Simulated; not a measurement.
## ZnIn₂Te₄ (I-42m) at 2 levels of theory

One geometry, relaxed with PBE; plane waves with PAW potentials, scalar-relativistic. No spin polarisation. Gaps are the least over mesh and band path; pressure is positive in compression.

```
CELL_PARAMETERS angstrom
-3.15392 3.15392 6.22115
3.15392 -3.15392 6.22115
3.15392 3.15392 -6.22115
ATOMIC_POSITIONS crystal
Zn 0.00000 0.00000 0.00000
In 0.25000 0.75000 0.50000
In 0.75000 0.25000 0.50000
Te 0.37007 0.84552 0.00000
Te 0.84552 0.37007 0.00000
Te 0.15448 0.15448 0.52455
Te 0.62993 0.62993 0.47545
```

```json
{"level": "PBE", "cutoff (eV)": "420", "k mesh": "8×8×8", "gap (eV)": "0.62", "pressure (GPa)": "0.0"}
```

**Question.** What comes out on the same cell with PBEsol?

**Answer.**
| level | cutoff (eV) | k mesh | gap (eV) | pressure (GPa) |
| --- | --- | --- | --- | --- |
| PBEsol | 420 | 8×8×8 | 0.54 | -2.1 |

Spin-orbit coupling matters for the bands of heavy elements and is left out.

It was reached by relaxing an invented guess, and it needn't be the stable form of this composition.

Wall time of the runs with 7 atoms in the input, where recorded: PBE cell relaxation (2 runs), 36 s to 3.4 min each; PBEsol single point, 4.4 min; PBE single point, 4.5 min. They ran on one thread of Intel Xeon 6975P-C (Granite Rapids). This isn't a like-for-like benchmark. The hosts were shared, and the program was a development build.
